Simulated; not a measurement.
The elements of this relaxed trial crystal are hidden behind letters.

```
lattice vectors (Å)
   3.2923    0.0000    0.0000
   0.0000    4.0579    0.0000
   0.0000    0.0000   10.6997
fractional positions
X 0.0000 0.0000 0.0000
X 0.5000 0.5000 0.2410
X 0.5000 0.5000 0.7590
Z 0.0000 0.0000 0.5000
Q 0.5000 0.5000 0.0000
Q 0.0000 0.0000 0.2841
Q 0.0000 0.0000 0.7159
```

These are results of an electronic-structure code, DFT PBE, scalar-relativistic, plane waves, PAW, not measurements. Settings of the last relaxation (7-atom cell): 420 eV, 10×8×4 k points, Gaussian smearing of 0.10 eV, collinear spin.

```
Space group                               : Pmmm (No. 47)
Conventional cell                         : a = 3.292 Å, b = 4.058 Å, c = 10.700 Å
Volume per atom                           : 20.42 Å³
Density                                   : 2.56 g/cm³
Formation energy                          : −0.24 eV/atom
Gap on the 10×8×4 mesh of the 7-atom cell : 0 eV (a metal)
Net moment per atom                       : 0.63 μB
```

Energies are uncorrected and count from the elements' standard states at the same level.

Question: X is an s-block element of period 3, Z is a d-block element of period 4 and Q is a p-block element of period 3. Which elements are they?

Answer: X = Mg, Z = Mn, Q = P, so the formula is Mg3MnP3. Density times volume gives a mean mass of 2.56 × 20.42/1.6605 = 31.5 u per atom, and this set has 31.5 u. Around Mg on a site of symmetry mmm lie 4 P at 2.61 Å and 2 P at 3.04 Å; around Mn lie 2 P at 2.31 Å; around P on a site of symmetry mmm lie 6 Mg at 2.58–2.61 Å; 2 more sites not described. Other sets within the hints have nearly the same mass, so mass alone doesn't settle it; this one was computed.

The magnetic state reached may not be the lowest. A structure relaxed within its symmetry needn't be a true minimum. Another cell of the same search, in Pm-3m, lies 21 meV/atom lower, so this cell isn't the stable form at this level.

Time and hardware: 3 of the runs behind this (PBE cell relaxation; inputs of 7 atoms) took 36 s to 6.5 min of wall time each, on one thread of Arm Neoverse V1. Launch command: `dft run input.yaml --threads 1 --pin off --max-ram 2560MiB --backend cpu --events-out ev --progress --plain --runs-dir out`. The hosts were shared with other jobs. The program was a development build.
